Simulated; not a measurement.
Input

```yaml
crystal:
  lattice:
    - [5.36916882, 0.0, 0.0]
    - [-2.68458441, 4.6498365954, 0.0]
    - [0.0, 0.0, 3.2585487997]
  atoms:
    - { symbol: Sn, position: [1.0, 1.0, 0.0] }
    - { symbol: Sn, position: [0.3333333333, 0.6666666667, 0.5] }
    - { symbol: Sn, position: [0.6666666667, 0.3333333333, 0.5] }
hamiltonian:
  xc: r2scan
  pseudopotentials:
    kind: paw
    paw:
      Sn: "pseudopotentials/Sn.paw"
basis:
  ecutwfc: 500
  fft_grid_basis: typed
kpoints:
  mp_grid: { grid: [9, 9, 13], shift: [0, 0, 0] }
magnetization:
  spin_polarized: false
scf:
  occupations: { method: fermi_dirac, width: 0.1 }
```

Terminal output

```
Engine: dft, x86_64-unknown-linux-gnu
Pseudopotentials: kind: paw
Pseudopotential: Sn, paw, valence charge 14, recommended cutoff 500 eV (meta_gga) 
Functional definition: r2SCAN
  parameter k0 = 0.174
  parameter k1 = 0.065
  parameter a1 = 4.9479
  exchange = r2scan_x(k0 = k0, k1 = k1, a1 = a1)
  correlation = r2scan_c
Crystal: 3 atoms, lattice volume = 81.352 Å³
Basis set: ecut = 500 eV, 2075 PW (Γ), exchange–correlation on 160×160×96 points (64 copies of the dense FFT grid, shifted against one another)
Bands: 25, of which v1, the nominal top of the filled ones, is band 21 counted from 1 (20 counted from 0)
Symmetry: 24 space group operations
Space group: P6/mmm (ITA 191), of the structure as read, at distance tolerance 4.3e-5 Å
k-points: 84 of 1053
Non-local potential: Sn, projectors of the file, l = 0: 2, l = 1: 2, l = 2: 2, l = 3: 2
PAW form: soft (Blöchl's): semilocal exchange-correlation on the pseudo side does not see the compensation charge
PAW frozen core: Sn, regenerated for the run's functional (the file was generated under x = pbe(κ = 0.804, μ = 0.2195149727645171), c = pbe(β = 0.06672455060314922))
PAW one-centre angular grid: Sn, 590 points (default); XC on 249 of its mesh's 2787 points in the sphere
Initial density: superposition of atomic densities (neutral atoms: chi_scale 0, normalization atom), corrected by the library's trained network
Initial wavefunctions: pseudopotential atomic-orbital guess
Functional: x = r2scan, c = r2scan; τ floored in thin density (d = 2e-4 eV/Å³)
SCF iter   1: F=—  HF=-18115.221457 eV  |F-HF|=—  |Δ(HF+E_count)|=         —  Δρ=5.23e-3  dr2=9.88e-3  dr2_τ=9.67e-4  ethr=1.77e-3  ⟨swp⟩=7.7  Hψ=21441  notcnv=0  defer=33
automatic band count: the SCF goes on with 29 bands, as 25 were too few: the levels above may hold too much charge
SCF iter   2: F=—  HF=-18115.241365 eV  |F-HF|=—  |Δ(HF+E_count)|=   1.99e-2  Δρ=2.34e-3  dr2=2.22e-3  dr2_τ=6.84e-5  ethr=2.35e-5  ⟨swp⟩=2.0  Hψ=5111  notcnv=0  defer=105
SCF iter   3: F=—  HF=-18115.242487 eV  |F-HF|=—  |Δ(HF+E_count)|=   1.12e-3  Δρ=8.44e-4  dr2=4.07e-4  dr2_τ=1.27e-5  ethr=5.28e-6  ⟨swp⟩=2.0  Hψ=2847  notcnv=0  defer=105
SCF iter   4: F=—  HF=-18115.242671 eV  |F-HF|=—  |Δ(HF+E_count)|=   1.84e-4  Δρ=1.85e-4  dr2=4.17e-5  dr2_τ=1.78e-7  ethr=9.70e-7  ⟨swp⟩=3.0  Hψ=4428  notcnv=0  defer=105
SCF iter   5: F=—  HF=-18115.242703 eV  |F-HF|=—  |Δ(HF+E_count)|=   3.19e-5  Δρ=7.67e-5  dr2=6.00e-6  dr2_τ=6.67e-8  ethr=9.92e-8  ⟨swp⟩=2.0  Hψ=2853  notcnv=0  defer=105
SCF iter   6: F=—  HF=-18115.242707 eV  |F-HF|=—  |Δ(HF+E_count)|=   4.50e-6  Δρ=2.13e-5  dr2=4.37e-7  dr2_τ=5.28e-9  ethr=1.43e-8  ⟨swp⟩=2.0  Hψ=3944  notcnv=0  defer=105
SCF iter   7: F=-18115.242708 eV  HF=-18115.242708 eV  |F-HF|=3.22e-9  |Δ(HF+E_count)|=   3.81e-7  Δρ=6.10e-6  dr2=3.42e-8  dr2_τ=7.59e-10  ethr=2.38e-10  ⟨swp⟩=3.1  Hψ=5085  notcnv=0
SCF 1 converged in 7 iterations: F = -18115.242708 eV  dr2 = 3.42e-8
SCF converged after 7 iterations
Free energy (F): -18115.242708 eV
Harris-Foulkes:  -18115.242708 eV  (|F-HF|=3.22e-9)
Internal energy: -18115.203928 eV  (E = F + TS)
E sigma→0 (E₀):  -18115.223318 eV
Entropy (-TS):   -0.038780 eV (-12.927 meV/atom)
Fermi energy:    10.856848 eV
--- Per-component energies (eV) ---
  E_band       = -269.764402
  E_kinetic    = 557.313919
  E_local      = -2478.622466  (includes V_loc(G=0)·N_el)
  E_nonlocal   = -99.327300
  E_hartree    = 1564.998272
  E_xc         = -1124.865866
  E_vxc        = -314.694351  (∫ρ·V_xc dr)
  E_paw        = -12473.490507  (= ΣΔE_a)
  E_vpaw       = -1084.675502  (= ΣTr[D̂ρ^β])
  E_aug_tail   = -0.000001  (compensation charges beyond the density's cutoff)
  E_vtau       = 20.251888  (kinetic-family band-sum trace: ∫τ·v_τ [+ j·A + Jᵃ·Aᵃ] dr)
  E_ewald      = -4063.415937
  E_core_change = 2.205960  (= ΣΔE_core)
  E_smearing   = -0.038780  (= −TS)
  E_closure    = -0.000000  (closes the sum)
  Σ components = -18115.242708   (vs F -18115.242708, Δ=0.00e0)
```

Launched by

```sh
dft run input.yaml --threads 1 --pin off --max-ram 3584MiB --backend cpu --events-out ev --progress --plain --runs-dir out
```

On 1 thread of Intel(R) Xeon(R) Platinum 8259CL CPU @ 2.50GHz (Skylake/Cascade Lake) (shared host) this took about 22 s of wall time and 22 s of CPU time.
